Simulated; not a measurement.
# CuS single point

Input file of the program:

```yaml
crystal:
  lattice:
    - [2.7816857, 2.06912806, 0.0]
    - [2.7816857, -2.06912806, 0.0]
    - [0.90980939, 0.0, -6.01718148]
  atoms:
    - { symbol: Cu, position: [0.5, 0.0, 0.0] }
    - { symbol: Cu, position: [0.0, 0.5, 0.5] }
    - { symbol: S, position: [0.4523, 0.5477, 0.75] }
    - { symbol: S, position: [0.5477, 0.4523, 0.25] }
  symmetry: { tolerance: 0.0003 }
kpoints:
  mp_grid: { grid: [9, 9, 5], shift: [0, 0, 0] }
  band_path:
    path:
      - [0.0, 0.0, 0.0]
      - [0.39148672, -0.39148672, 0.0]
      - [-0.39148672, -0.60851328, 0.0]
      - [-0.5, -0.5, 0.0]
      - [0.0, 0.0, 0.0]
      - [-0.5, -0.5, -0.5]
      - [-0.3721492, -0.6278508, -0.5]
      - [0.3721492, -0.3721492, -0.5]
      - [0.0, 0.0, -0.5]
      - [0.0, 0.0, 0.0]
      - [0.0, -0.5, -0.5]
    npoints: 6
magnetization:
  spin_polarized: false
scf:
  occupations: { method: fermi_dirac }
  lower_state_search: "off"
  max_iter: 200
hamiltonian:
  pseudopotentials: { kind: paw }
  xc: r2scan
  hubbard:
    projectors: all-electron-ortho-atomic
    sites: [{ species: Cu, l: d, u_eff: 2.77 }]
basis:
  ecutwfc: 500
  fft_grid_basis: typed
output:
  forces: true
  stress: true
  eigenvalues: true
  bader: true
  populations: true
  elf: true
  write_potential: true
  volumetric_format: npy
  dos:
    e_range: [-12, 8]
    de: 0.05
    projected: { site_lists: { Cu: [Cu], S: [S] } }
checkpoint:
  read: saved_state
```

The saved state is an earlier solution for the same cell, perhaps on another mesh. 

Excerpt of what it printed:

```
SCF iter   1: F=-15074.0765 eV  Δρ=5.86e-3  dr2=2.92e-3  dr2_τ=1.55e-3
SCF iter   2: F=-15074.0780 eV  Δρ=9.22e-4  dr2=3.25e-4  dr2_τ=1.31e-5
SCF iter   3: F=-15074.0778 eV  Δρ=8.70e-4  dr2=2.85e-4  dr2_τ=3.81e-6
SCF iter   4: F=-15074.0781 eV  Δρ=3.26e-4  dr2=3.27e-5  dr2_τ=2.45e-6
SCF iter   5: F=-15074.0782 eV  Δρ=6.26e-5  dr2=9.82e-7  dr2_τ=1.07e-7
SCF iter   6: F=-15074.0782 eV  Δρ=1.05e-5  dr2=3.70e-8  dr2_τ=6.67e-9
Free energy (F): -15074.0782 eV
Harris-Foulkes:  -15074.0782 eV  (|F-HF|=2.08e-8)
Internal energy: -15074.0303 eV  (E = F + TS)
E sigma→0 (E₀):  -15074.0542 eV
Entropy (-TS):   -0.0479 eV (-11.975 meV/atom)
Fermi energy:    8.6313 eV
--- Forces (eV/Å), atoms counted from 1 ---
  atom   1  Cu     0.0000     0.0000     0.0000
  atom   2  Cu     0.0000     0.0000     0.0000
  atom   3  S      0.0000    -0.1312     0.0000
  atom   4  S      0.0000     0.1312     0.0000
--- Stress (GPa, compression-positive) ---
       -1.7257       0.0000       0.5409
        0.0000       0.0925       0.0000
        0.5409       0.0000      -3.2159
  P = ⅓ Tr σ = -1.6164 GPa (-16.164 kbar)
--- Löwdin populations: 4 sites ---
  site symbol       q [e]
     0     Cu     18.3184
     1     Cu     18.3184
     2      S      6.5512
     3      S      6.5512
  spilling = 0.0052 (of n_electrons = 50.0000)
--- Bader charges: 4 sites ---
  site symbol  charge [e]  shift [e]
     0     Cu      0.6127     0.0005
     1     Cu      0.6127     0.0005
     2      S     -0.6127     0.0005
     3      S     -0.6127     0.0005
```

Origin: a known structure type with other elements, at an estimated volume, so it need not be a known compound. Caveats: many states at the Fermi level without spin polarisation, so a magnetic state may lie lower.

The run behind this (4 atoms in its input) took 74 s of wall time on one thread (processor not recorded). The program was a development build.
